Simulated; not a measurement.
input.yaml

```yaml
crystal:
  lattice:
    - [2.7895642431, 0.0, 0.0]
    - [0.0, 2.7895642431, 0.0]
    - [0.0, 0.0, 2.7895642431]
  atoms:
    - { symbol: Nb, position: [0.0, 0.0, 0.0] }
hamiltonian:
  xc: pbesol
  pseudopotentials:
    kind: paw
    paw:
      Nb: "pseudopotentials/Nb.paw"
basis:
  ecutwfc: 420
  fft_grid_basis: typed
kpoints:
  mp_grid: { grid: [13, 13, 13], shift: [0, 0, 0] }
magnetization:
  spin_polarized: false
scf:
  occupations: { method: fermi_dirac, width: 0.1 }
  lower_state_search: "off"
output:
  stress: true
```

Output

```
Warning: the record states the generating functional pbe (its physics header spells it `PBE`), which answers neither for hamiltonian.xc's functional nor for the pbesol family's — results may be inconsistent (PPs are generated against a specific XC)
Engine: dft, x86_64-unknown-linux-gnu
Pseudopotentials: kind: paw
Pseudopotential: Nb, paw, valence charge 13, recommended cutoff 420 eV (normal) 
Functional definition: PBEsol
  exchange = pbesol_x
  correlation = pbesol_c
Crystal: 1 atoms, lattice volume = 21.707 Å³
Basis set: ecut = 420 eV, 437 PW (Γ)
Bands: 11, of which v1, the nominal top of the filled ones, is band 7 counted from 1 (6 counted from 0)
Symmetry: 48 space group operations
Space group: Pm-3m (ITA 221), of the structure as read, at distance tolerance 2.8e-5 Å
k-points: 84 of 2197
Non-local potential: Nb, projectors of the file, l = 0: 3, l = 1: 2, l = 2: 2, l = 3: 1
PAW form: soft (Blöchl's): semilocal exchange-correlation on the pseudo side does not see the compensation charge
PAW frozen core: Nb, regenerated for the run's functional, and the local potential with it (the file was generated under x = pbe(κ = 0.804, μ = 0.2195149727645171), c = pbe(β = 0.06672455060314922))
PAW one-centre angular grid: Nb, 590 points (default); XC on 64 Gauss nodes
Initial density: superposition of atomic densities (neutral atoms: chi_scale 0, normalization atom), corrected by the library's trained network
Initial wavefunctions: pseudopotential atomic-orbital guess
Functional: x = pbesol(κ = 0.804, μ = 0.12345679012345678), c = pbesol(β = 0.046)
SCF iter   1: F=—  HF=-4494.350132 eV  |F-HF|=—  |Δ(HF+E_count)|=         —  Δρ=4.81e-3  dr2=4.02e-3  ethr=1.77e-3  ⟨swp⟩=5.0  Hψ=5392  notcnv=0
SCF iter   2: F=—  HF=-4494.349158 eV  |F-HF|=—  |Δ(HF+E_count)|=   9.74e-4  Δρ=2.61e-3  dr2=1.04e-3  ethr=3.09e-5  ⟨swp⟩=1.7  Hψ=1729  notcnv=0
SCF iter   3: F=—  HF=-4494.348937 eV  |F-HF|=—  |Δ(HF+E_count)|=   2.21e-4  Δρ=2.39e-4  dr2=1.11e-5  ethr=8.00e-6  ⟨swp⟩=2.0  Hψ=1108  notcnv=0
SCF iter   4: F=—  HF=-4494.348938 eV  |F-HF|=—  |Δ(HF+E_count)|=   9.96e-7  Δρ=5.03e-5  dr2=2.73e-7  ethr=8.52e-8  ⟨swp⟩=2.6  Hψ=1507  notcnv=0
iter 5 did not close the SCF: its close was put off for the readings that it lacked (scf_convergence_deferred on its scf_iter line)
SCF iter   5: F=-4494.348938 eV  HF=-4494.348938 eV  |F-HF|=1.40e-9  |Δ(HF+E_count)|=   9.58e-8  Δρ=8.37e-6  dr2=6.44e-9  ethr=2.10e-9  ⟨swp⟩=2.1  Hψ=1259  notcnv=0
SCF iter   6: F=-4494.348938 eV  HF=-4494.348938 eV  |F-HF|=1.26e-10  |Δ(HF+E_count)|=  6.92e-10  Δρ=1.48e-6  dr2=1.93e-10  ethr=4.95e-11  ⟨swp⟩=1.7  Hψ=2820  notcnv=0
SCF 1 converged in 6 iterations: F = -4494.348938 eV  dr2 = 1.93e-10
SCF converged after 6 iterations
Free energy (F): -4494.348938 eV
Harris-Foulkes:  -4494.348938 eV  (|F-HF|=1.26e-10)
Internal energy: -4494.311014 eV  (E = F + TS)
E sigma→0 (E₀):  -4494.329976 eV
Entropy (-TS):   -0.037924 eV (-37.924 meV/atom)
Fermi energy:    14.195414 eV
--- Per-component energies (eV) ---
  E_band       = -116.033261
  E_kinetic    = 391.877536
  E_local      = -850.652967  (includes V_loc(G=0)·N_el)
  E_nonlocal   = 123.002028
  E_hartree    = 269.496505
  E_xc         = -172.593174
  E_vxc        = -210.029124  (∫ρ·V_xc dr)
  E_paw        = -3018.039024  (= ΣΔE_a)
  E_vpaw       = -109.223523  (= ΣTr[D̂ρ^β])
  E_aug_tail   = 0.000006  (compensation charges beyond the density's cutoff)
  E_ewald      = -1237.590632
  E_core_change = 0.188709  (= ΣΔE_core)
  E_smearing   = -0.037924  (= −TS)
  E_closure    = -0.000000  (closes the sum)
  Σ components = -4494.348938   (vs F -4494.348938, Δ=0.00e0)
--- Stress (GPa, compression-positive) ---
      -13.196596       0.000000      -0.000000
        0.000000     -13.196596       0.000000
        0.000000       0.000000     -13.196596
  P = ⅓ Tr σ = -13.1966 GPa (-131.966 kbar)
```

Launched by

```sh
dft run input.yaml --threads 2 --pin off --max-ram 5120MiB --backend cpu --events-out ev --progress --plain --runs-dir out
```

On 2 threads of Intel(R) Xeon(R) 6975P-C (Granite Rapids) (shared host) this took about 0.41 s of wall time and 0.66 s of CPU time.
